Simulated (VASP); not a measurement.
# HfS2 in VASP: a series of runs

The runs below take HfS2 through single point, with PBE+D3(BJ).

Program: VASP 6.6.1. These are calculated values, not measurements. Logs are shortened: lines on timing, memory, paths and dates and some standing lists are left out, and cuts for length are marked.

**1. The slab as given**

The cell holds a slab with vacuum, 3 atoms: a = 3.622 Å, b = 3.622 Å, c = 32.000 Å, α = 90.00°, β = 90.00°, γ = 120.00°.

The cell was built by a generator and needn't be a form met in nature.

**2. Single point, PBE+D3(BJ)**

INCAR

```
SYSTEM = HfS2
ALGO = Normal
DIPOL = 0.5 0.5 0.500
EDIFF = 1E-7
ENCUT = 520
GGA = PE
IDIPOL = 3
ISIF = 2
ISMEAR = 0
IVDW = 12
LASPH = .True.
LCHARG = .True.
LDIPOL = .True.
LELF = .True.
LREAL = .False.
LVACPOTAV = .True.
LVHAR = .True.
LWAVE = .False.
NBANDS = 18
NELM = 100
PREC = Accurate
SIGMA = 0.1
```

KPOINTS

```
k-points
0
Gamma
  6 6 1
  0 0 0
```

POSCAR

```
HfS2
1.0
    3.6224113667      0.0000000000      0.0000000000
   -1.8112056834      3.1371002665      0.0000000000
    0.0000000000      0.0000000000     32.0000000000
Hf S
1 2
Direct
    0.0000000000      0.0000000000      0.5000000000
    0.3333333333      0.6666666667      0.5454009100
    0.6666666667      0.3333333333      0.4545990900
```

Potentials or basis: VASP PAW PBE potentials, release 64 (Hf_pv, S).

Command:

```
$ cat potpaw_PBE.64/Hf_pv/POTCAR potpaw_PBE.64/S/POTCAR > POTCAR
$ mpirun -np 1 vasp_std > vasp.out
```

OUTCAR:

```text
SYSTEM = HfS2
   EDIFF = 1E-7
   ENCUT = 520
   GGA = PE
   ISIF = 2
   ISMEAR = 0
   IVDW = 12
   LASPH = .True.
   LREAL = .False.
   NELM = 100
   PREC = Accurate
 IVDW          = 12

 ion  position               nearest neighbor table
   1  0.000  0.000  0.500-   2 2.55   3 2.55   3 2.55   2 2.55   3 2.55   2 2.55
   2  0.333  0.667  0.545-   1 2.55   1 2.55   1 2.55
   3  0.667  0.333  0.455-   1 2.55   1 2.55   1 2.55

  LATTYP: Found a hexagonal cell.
 ALAT       =     3.6224113667
 C/A-ratio  =     8.8338945417

  Lattice vectors:

 A1 = (   3.6224113667,   0.0000000000,   0.0000000000)
 A2 = (  -1.8112056834,   3.1371002665,   0.0000000000)
 A3 = (   0.0000000000,   0.0000000000,  32.0000000000)

Analysis of symmetry for initial positions (statically):
=====================================================================
 Subroutine PRICEL returns:
 Original cell was already a primitive cell.

 Routine SETGRP: Setting up the symmetry group for a
 hexagonal supercell.

 Subroutine GETGRP returns: Found 12 space group operations
 (whereof 12 operations were pure point group operations)
 out of a pool of 24 trial point group operations.

The static configuration has the point symmetry D_3d.

Analysis of symmetry for dynamics (positions and initial velocities):
=====================================================================
 Subroutine PRICEL returns:
 Original cell was already a primitive cell.

 Routine SETGRP: Setting up the symmetry group for a
 hexagonal supercell.

 Subroutine GETGRP returns: Found 12 space group operations
 (whereof 12 operations were pure point group operations)
 out of a pool of 24 trial point group operations.

The dynamic configuration has the point symmetry D_3d.

 Subroutine INISYM returns: Found 12 space group operations
 (whereof 12 operations are pure point group operations),
 and found     1 'primitive' translations

----------------------------------------------------------------------------------------

                                     Primitive cell

  volume of cell :     363.6438

  direct lattice vectors                    reciprocal lattice vectors
     3.622411367  0.000000000  0.000000000     0.276059204  0.159382856  0.000000000
    -1.811205683  3.137100267  0.000000000     0.000000000  0.318765712  0.000000000
     0.000000000  0.000000000 32.000000000     0.000000000  0.000000000  0.031250000

  length of vectors
     3.622411367  3.622411367 32.000000000     0.318765712  0.318765712  0.031250000

  position of ions in fractional coordinates (direct lattice)
     0.000000000  0.000000000  0.500000000
     0.333333333  0.666666667  0.545400910
     0.666666667  0.333333333  0.454599090

  ion indices of the primitive-cell ions
   primitive index   ion index
                 1           1
                 2           2
                 3           3

----------------------------------------------------------------------------------------

 KPOINTS: k-points

Automatic generation of k-mesh.
 Grid dimensions read from file:
 generate k-points for:    6    6    1

 Generating k-lattice:

  Cartesian coordinates                     Fractional coordinates (reciprocal lattice)
     0.046009867  0.026563809  0.000000000     0.166666667  0.000000000  0.000000000
     0.000000000  0.053127619  0.000000000     0.000000000  0.166666667  0.000000000
     0.000000000  0.000000000  0.031250000     0.000000000  0.000000000  1.000000000

  Length of vectors
     0.053127619  0.053127619  0.031250000

  Shift w.r.t. Gamma in fractional coordinates (k-lattice)
     0.000000000  0.000000000  0.000000000

 Subroutine IBZKPT returns following result:
 ===========================================

 Found      7 irreducible k-points:

 Following reciprocal coordinates:
            Coordinates               Weight
  0.000000  0.000000  0.000000      1.000000
  0.166667  0.000000  0.000000      6.000000
  0.333333  0.000000  0.000000      6.000000
  0.500000  0.000000  0.000000      3.000000
  0.166667  0.166667  0.000000      6.000000
  0.333333  0.166667  0.000000     12.000000
  0.333333  0.333333  0.000000      2.000000
   k-points           NKPTS =      7   k-points in BZ     NKDIM =      7   number of bands    NBANDS=     18
   number of dos      NEDOS =    301   number of ions     NIONS =      3
   total plane-waves  NPLWV = 188160
   dimension x,y,z NGX =    28 NGY =   28 NGZ =  240
   dimension x,y,z NGXF=    56 NGYF=   56 NGZF=  480
   ions per type =               1   2
   NGX,Y,Z   is equivalent  to a cutoff of  12.85, 12.85, 12.47 a.u.
   NGXF,Y,Z  is equivalent  to a cutoff of  25.70, 25.70, 24.94 a.u.
 SYSTEM =  HfS2
   PREC   = accura    normal or accurate (medium, high low for compatibility)
   ISTART =      0    job   : 0-new  1-cont  2-samecut
   ICHARG =      2    charge: 1-file 2-atom 10-const
   ISPIN  =      1    spin polarized calculation?
   LNONCOLLINEAR =      F non collinear calculations
   LSORBIT =      F    spin-orbit coupling
   LASPH  =      T    aspherical Exc in radial PAW
   ENCUT  =  520.0 eV  38.22 Ry    6.18 a.u.   6.74  6.74 59.50*2*pi/ulx,y,z
   NELM   =    100;   NELMIN=  2; NELMDL= -5     # of ELM steps
   EDIFF  = 0.1E-06   stopping-criterion for ELM
   LREAL  =      F    real-space projection
   EDIFFG = 0.1E-05   stopping-criterion for IOM
   NSW    =      0    number of steps for IOM
   IBRION =     -1    ionic relax: 0-MD 1-quasi-New 2-CG
   NFREE  =      0    steps in history (QN), initial steepest desc. (CG)
   ISIF   =      2    stress and relaxation
   ISYM   =      2    0-nonsym 1-usesym 2-fastsym
   POTIM  = 0.5000    time-step for ionic-motion
   TEBEG  =    0.0;   TEEND  =   0.0 temperature during run
   PSTRESS=    0.0 pullay stress
   NELECT =      22.0000    total number of electrons
   NUPDOWN=      -1.0000    fix difference up-down
   EMIN   =  10.00;   EMAX   =-10.00  energy-range for DOS
   EFERMI =   0.00;   METHOD = LEGACY
   ISMEAR =     0;   SIGMA  =   0.10  broadening in eV -4-tet -1-fermi 0-gaus
   EFERMI_NEDOS =   21; number of points for ismear=-14 and -15
   IALGO  =     38    algorithm
   IMIX   =      4    mixing-type and parameters
     AMIX     =   0.40;   BMIX     =  1.00
     AMIX_MAG =   1.60;   BMIX_MAG =  1.00
  volume/ion in A,a.u.               =     121.21       818.00
  Fermi-wavevector in a.u.,A,eV,Ry     =   0.642673  1.214477  5.619603  0.413029
  Thomas-Fermi vector in A             =   1.709421
   LORBIT       =      0    0 simple, 1 ext, 2 COOP (PROOUT), +10 PAW based schemes
   GGA     = PE    functional components
   LHFCALC =     F    Hartree Fock is set to
   AEXX    =    0.0000 exact exchange contribution
   IVDW    =    12    specifies the selected vdW correction
   LEPSILON=     F    determine dielectric tensor
   LRPA    =     F    only Hartree local field effects (RPA)
 non-spin polarized calculation
 Gauss-broadening in eV      SIGMA  =   0.10
  energy-cutoff  :      520.00
  volume of cell :      363.64
 maximum number of plane-waves:      9827
 NGX is ok and might be reduce to    28
   NGX = 13   NGY = 13   NGZ =119

 dipolmoment           0.000000      0.000000      0.000000 electrons x Angstroem

 number of electron      22.0000001 magnetization

 dipolmoment           0.000000      0.000000     -0.000000 electrons x Angstroem

 Free energy of the ion-electron system (eV)
  ---------------------------------------------------
  ext. energy  EPLUGINS =         0.00000000
  ---------------------------------------------------
  free energy    TOTEN  =       -22.91007308 eV

  energy without entropy =      -22.91007308  energy(sigma->0) =      -22.91007308

 E-fermi :  -4.1187     XC(G=0):  -2.0818

 val. band max:       -4.5961065397   @ k =   0.0000   0.0000   0.0000
 cond. band min:      -3.3604626525   @ k =   0.5000   0.0000   0.0000
 fundamental gap:      1.2356438872
 Fermi energy:        -4.1187149760

 k-point     1 :       0.0000    0.0000    0.0000
  band No.  band energies     occupation
      1     -35.2648      2.00000
      2     -35.1500      2.00000
      3     -35.1500      2.00000
      4     -17.4331      2.00000
      5     -16.0435      2.00000
      6      -8.6949      2.00000
      7      -7.1899      2.00000
      8      -7.1899      2.00000
      9      -5.5104      2.00000
     10      -4.5961      2.00000
     11      -4.5961      2.00000
     12      -2.5251      0.00000
     13      -2.5251      0.00000
     14      -1.8208      0.00000
     15       0.7354      0.00000
     16       1.1224      0.00000
     17       1.1230      0.00000
     18       1.3591      0.00000

 k-point     2 :       0.1667    0.0000    0.0000
  band No.  band energies     occupation
      1     -35.2554      2.00000
      2     -35.1994      2.00000
      3     -35.1612      2.00000
      4     -17.1253      2.00000
      5     -16.0602      2.00000
      6      -8.3651      2.00000
      7      -7.6944      2.00000
      8      -7.0465      2.00000
      9      -6.1081      2.00000
     10      -5.1752      2.00000
     11      -5.1036      2.00000
     12      -2.6673      0.00000
     13      -1.7542      0.00000
     14      -1.2947      0.00000
     15       0.3052      0.00000
     16       1.0380      0.00000
     17       1.5465      0.00000
     18       1.9196      0.00000

 k-point     3 :       0.3333    0.0000    0.0000
  band No.  band energies     occupation
      1     -35.2969      2.00000
      2     -35.2358      2.00000
      3     -35.1834      2.00000
      4     -16.4851      2.00000
      5     -16.0347      2.00000
      6      -8.6115      2.00000
      7      -7.8125      2.00000
      8      -7.1256      2.00000
      9      -6.9317      2.00000
     10      -5.6281      2.00000
     11      -5.4962      2.00000
     12      -3.1774      0.00000
     13      -0.8432      0.00000
     14      -0.6148      0.00000
     15       1.1431      0.00000
     16       1.3553      0.00000
     17       2.0985      0.00000
     18       3.0425      0.00000

 k-point     4 :       0.5000    0.0000    0.0000
  band No.  band energies     occupation
      1     -35.3445      2.00000
      2     -35.2262      2.00000
      3     -35.1944      2.00000
      4     -16.3062      2.00000
      5     -15.8120      2.00000
      6      -9.3477      2.00000
      7      -7.6205      2.00000
      8      -6.9953      2.00000
      9      -6.9107      2.00000
     10      -5.9037      2.00000
     11      -5.6393      2.00000
     12      -3.3605      0.00000
     13      -0.4403      0.00000
     14      -0.3553      0.00000
     15       1.6646      0.00000
     16       1.6950      0.00000
     17       1.8333      0.00000
     18       2.8431      0.00000

 k-point     5 :       0.1667    0.1667    0.0000
  band No.  band energies     occupation
      1     -35.2631      2.00000
      2     -35.2412      2.00000
      3     -35.1872      2.00000
      4     -16.6241      2.00000
      5     -16.0784      2.00000
      6      -8.0431      2.00000
      7      -7.9718      2.00000
      8      -7.3166      2.00000
      9      -6.7027      2.00000
     10      -6.1624      2.00000
     11      -5.1879      2.00000
     12      -2.1958      0.00000
     13      -1.9486      0.00000
     14      -0.4635      0.00000
     15       0.4468      0.00000
     16       1.0250      0.00000
     17       2.5345      0.00000
     18       2.8131      0.00000

 k-point     6 :       0.3333    0.1667    0.0000
  band No.  band energies     occupation
      1     -35.3194      2.00000
      2     -35.2270      2.00000
      3     -35.2195      2.00000
      4     -16.1915      2.00000
      5     -15.9447      2.00000
      6      -8.8546      2.00000
      7      -7.8890      2.00000
      8      -7.0555      2.00000
      9      -6.7665      2.00000
     10      -6.5582      2.00000
     11      -5.8421      2.00000
     12      -2.4492      0.00000
     13      -1.0589      0.00000
     14      -0.4322      0.00000
     15       0.8852      0.00000
     16       2.2136      0.00000
     17       2.6780      0.00000
     18       3.1782      0.00000

 k-point     7 :       0.3333    0.3333    0.0000
  band No.  band energies     occupation
      1     -35.2847      2.00000
      2     -35.2847      2.00000
      3     -35.2218      2.00000
      4     -15.9690      2.00000
      5     -15.9690      2.00000
      6      -8.3297      2.00000
      7      -8.0235      2.00000
      8      -8.0235      2.00000
      9      -6.4773      2.00000
     10      -6.4773      2.00000
     11      -6.3817      2.00000
     12      -1.7777      0.00000
     13      -0.9693      0.00000
     14      -0.9693      0.00000
     15       1.3604      0.00000
     16       1.3604      0.00000
     17       3.3580      0.00000
     18       4.5575      0.00000

------------------------ aborting loop because EDIFF is reached ----------------------------------------

 vacuum level on the upper side and lower side of the slab       (xc-potential included)        -0.083        -0.083

 Edisp (eV)   -0.68387

 E8    (eV) :    -0.3140

  FORCE on cell =-STRESS in cart. coord.  units (eV):
  Direction    XX          YY          ZZ          XY          YZ          ZX
  --------------------------------------------------------------------------------------
  -------------------------------------------------------------------------------------
  Total      -0.26736    -0.26736    -0.21299     0.00000     0.00000     0.00000
  in kB      -1.17798    -1.17798    -0.93840     0.00000     0.00000     0.00000
  external pressure =       -1.10 kB  Pullay stress =        0.00 kB

 VOLUME and BASIS-vectors are now :
 -----------------------------------------------------------------------------
  energy-cutoff  :      520.00
  volume of cell :      363.64
      direct lattice vectors                 reciprocal lattice vectors
     3.622411367  0.000000000  0.000000000     0.276059204  0.159382856  0.000000000
    -1.811205683  3.137100267  0.000000000     0.000000000  0.318765712  0.000000000
     0.000000000  0.000000000 32.000000000     0.000000000  0.000000000  0.031250000

 POSITION                                       TOTAL-FORCE (eV/Angst)
 -----------------------------------------------------------------------------------
      0.00000      0.00000     16.00000         0.000000      0.000000      0.000000
     -0.00000      2.09140     17.45283        -0.000000     -0.000000     -0.066677
      1.81121      1.04570     14.54717         0.000000      0.000000      0.066677
 -----------------------------------------------------------------------------------
    total drift:                               -0.000000      0.000000     -0.000000

  FREE ENERGIE OF THE ION-ELECTRON SYSTEM (eV)
  ---------------------------------------------------
  free  energy   TOTEN  =       -23.5939405029 eV

  energy  without entropy=      -23.5939405029  energy(sigma->0) =      -23.59394050

 vacuum level on the upper side and lower side of the slab         1.755         1.755
```

It took 88 s on 1 thread of Intel Xeon Platinum 8488C (Sapphire Rapids), shared host; peak memory 0.46 GiB.

Results:

```
Free energy                            : -23.5939 eV
Largest force                          : 0.067 eV/Å
Band gap on the k mesh                 : 1.24 eV, indirect (least direct gap 2.07 eV)
Dispersion energy per atom             : -0.228 eV
Ionisation potential of the upper face : 6.35 eV
```

Forces in eV/Å, atoms in the order of the input:
```
Hf   0.000  0.000  0.000
S    0.000  0.000 -0.067
S    0.000  0.000  0.067
```

Levels at points of the mesh, in eV from the valence-band top:
| k point | band 8 | band 9 | band 10 | band 11 | band 12 | band 13 | band 14 | band 15 |
| --- | --- | --- | --- | --- | --- | --- | --- | --- |
| (0.00, 0.00, 0.00) | -2.59 | -0.91 | 0.00 | 0.00 | 2.07 | 2.07 | 2.78 | 5.33 |
| (0.50, 0.00, 0.00) | -2.40 | -2.31 | -1.31 | -1.04 | 1.24 | 4.16 | 4.24 | 6.26 |

Caveat: spin-orbit coupling is left out, which moves the levels of the heavy elements.

**3. Single point, PBE+D3(BJ)**

This run uses another cell than the first one, of 132.24 Å³/atom, 1.091 times its volume.

INCAR

```
SYSTEM = HfS2
PREC     = Accurate       ! precision mode
ENCUT    = 520            ! plane-wave cutoff, eV
EDIFF    = 1E-6           ! SCF threshold, eV
ISMEAR   = 0              ! smearing method
SIGMA    = 0.1            ! smearing width, eV
LREAL    = .False.        ! projectors in reciprocal space
LASPH    = .True.         ! aspherical terms in the spheres
NELM     = 100            ! most SCF steps
ALGO     = Normal         ! electronic algorithm
ISIF     = 2              ! what is computed and relaxed
LWAVE    = .False.        ! write WAVECAR
LCHARG   = .True.         ! write CHGCAR
LDIPOL   = .True.       
IDIPOL   = 3            
DIPOL    = 0.5 0.5 0.500
GGA      = PE             ! functional
IVDW     = 12             ! dispersion correction
LELF     = .True.         ! ELF
LVHAR    = .True.       
LVACPOTAV= .True.       
NBANDS   = 18             ! bands
```

KPOINTS

```
Automatic mesh
0
Gamma
  6 6 1
  0 0 0
```

POSCAR

```
HfS2
1.0
    3.7835880000      0.0000000000      0.0000000000
   -1.8917940000      3.2766833255      0.0000000000
    0.0000000000      0.0000000000     32.0000000000
Hf S
1 2
Direct
    0.0000000000      0.0000000000      0.5000000000
    0.3333333333      0.6666666667      0.5501420627
    0.6666666667      0.3333333333      0.4498579373
```

Potentials or basis: VASP PAW PBE potentials, release 64 (Hf_pv, S).

Command:

```
$ cat potpaw_PBE.64/Hf_pv/POTCAR potpaw_PBE.64/S/POTCAR > POTCAR
$ mpirun -np 1 vasp_std > vasp.out
```

It took 81 s on 1 thread of Intel Xeon Platinum 8488C (Sapphire Rapids), shared host; peak memory 0.45 GiB.

The run converged. Its results:

```
Free energy                            : -22.9309 eV
Largest force                          : 2.169 eV/Å
Band gap on the k mesh                 : 1.11 eV, indirect (least direct gap 1.97 eV)
Dispersion energy per atom             : -0.200 eV
Ionisation potential of the upper face : 6.51 eV
```

Forces on the atoms (eV/Å):
```
Hf   0.000  0.000  0.000
S    0.000  0.000 -2.169
S    0.000  0.000  2.169
```

Levels at points of the mesh, in eV from the valence-band top:
```csv
k point,band 9,band 10,band 11,band 12,band 13,band 14
"(0.00, 0.00, 0.00)",-0.82,0.00,0.00,1.98,1.98,2.28
"(0.50, 0.00, 0.00)",-1.90,-1.23,-0.86,1.11,3.59,3.72
```

Caveat: spin-orbit coupling is left out, which moves the levels of the heavy elements.
